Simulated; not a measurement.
## Eu vacancy + Se vacancy in EuSe, calculated

Level of theory: PBE+U (Eu 6 eV), collinear spin, scalar-relativistic; plane waves to 420 eV (PAW set soft_2), k-mesh 2×2×2.

The relaxed host crystal (Kohn–Sham gap 0.86 eV):

```
Eu Se
1.0
     0.00000    3.11328    3.11328
     3.11328    0.00000    3.11328
     3.11328    3.11328    0.00000
Eu Se
1 1
Direct
  0.50000 0.50000 0.50000
  0.00000 0.00000 0.00000
```

Supercell of 16 atoms, rows of the matrix [[2,-2,0],[2,0,-2],[2,0,0]] times the cell vectors; Eu vacancy at (0.500, 0.500, 0.500); Se vacancy at (-1.000, 1.000, 1.000) in fractions of the cell above. Atoms are relaxed at the host's cell, from a start shaken by 0.04 Å near the defect. The cell loses 1 of its 8 Eu, so this is a heavily defective crystal. The cell loses 1 of its 8 Se, so this is a heavily defective crystal.

Distances from the empty Eu site (Å), by shell of the perfect crystal:

```csv
shell,perfect crystal,"relaxed, charge 0"
6 Se,3.11,3.16
```

```
charge  moment of the cell (μB)  gap of the cell on the mesh (eV)                                carriers
     0                    49.00                              0.00  in a band of the host or near its edge
```

On this mesh the host's own supercell has a gap of 0.86 eV.

At charge 0 a carrier lies in a band of the host or at its edge (levels aligned by the semicore states), so it isn't shown to be bound to the defect (semilocal functionals spread carriers too far and can miss a bound one), and no level is taken from that state. At charge 0 the unpaired electrons sit on atoms with moments (μB): 7 Eu of 6.82 to 6.89.

No formation energy is given, since the elements' reference energies were found without the U used here.

Relaxed cell at charge 0:

```
EuSe V_Eu+V_Se charge 0
1.0
    -6.2266    6.2266    0.0000
    -6.2266    0.0000    6.2266
     0.0000    6.2266    6.2266
Eu Se
7 7
Direct
  0.2436 0.7569 0.7570
  0.7591 0.2413 0.7571
  0.7591 0.7569 0.2415
  0.2436 0.2413 0.7570
  0.2436 0.7569 0.2415
  0.7591 0.2414 0.2415
  0.2513 0.2492 0.2492
  0.0054 0.4950 0.4953
  0.0053 0.0031 0.4953
  0.0054 0.4951 0.0034
  0.4972 0.0032 0.4952
  0.4973 0.4952 0.0031
  0.0013 0.9991 0.9993
  0.4973 0.0032 0.0033
```

Caveats: bands were filled unevenly over the k points at some point of the run; open f or d shells may hold a state above the lowest; semilocal functionals make gaps too small, which shifts levels too; small supercell, so energies and levels can be off by tenths of an eV; one random start near the defect, so other minima are possible.

Timing: 4 of the runs behind this (inputs of 2 to 16 atoms) took 2.1 s to 1.8 min of wall time each, on 8 threads of Arm Neoverse V2. For example: PBE+U cell relaxation (2 atoms), 4 s; PBE+U single point (16 atoms), 12 s; PBE+U relaxation (14 atoms), 1.8 min. Launch command: `dft run input.yaml --threads 8 --pin off --max-ram 14336MiB --backend cpu --events-out ev --progress --plain --runs-dir out`. This isn't a like-for-like benchmark. The machines were shared with other jobs. The program was a development build.
